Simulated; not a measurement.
A crystal relaxed with r2SCAN has space group R-3m:H (No. 166) and a = 4.109 Å, c = 20.035 Å.

| atom | site | x | y | z |
| --- | --- | --- | --- | --- |
| Se | 3a | 0.0000 | 0.0000 | 0.0000 |
| Xx | 3b | 0.6667 | 0.3333 | 0.8333 |
| Ge | 6c | 0.3333 | 0.6667 | 0.9219 |

r2SCAN gives an indirect gap of 0.29 eV, from F to Γ; the least direct gap is 0.31 eV at Γ. A second conduction valley, at F, lies only 28 meV higher, so their order isn't settled. PBE gives a direct gap of 0.25 eV at F. Meshes: r2SCAN 8×8×8, PBE 8×8×8.

Problem. Which element is Xx?
A. O
B. Te
C. S

Solution. B. Xx is Te: Ge2TeSe as one 4-atom ordering (R-3m) on the rocksalt lattice. Around Se lie 6 Ge at 2.84 Å; around Te lie 6 Ge at 2.96 Å; around Ge lie 3 Se at 2.84 Å and 3 Te at 2.96 Å.

Values at 0 K without nuclear motion; spin polarisation is off, and the phase may be a hypothetical one.

Spin-orbit coupling is left out, which matters wherever the heavy atoms make up the band edges.

Wall-clock times with 4 atoms in the input: PBE band structure, 17 s; r2SCAN single point, 27 s; r2SCAN relaxation, 43 s; PBE relaxation, 76 s. They ran on 2 threads (processor not recorded). The times give a sense of scale, and aren't a controlled comparison. The program was a development build.
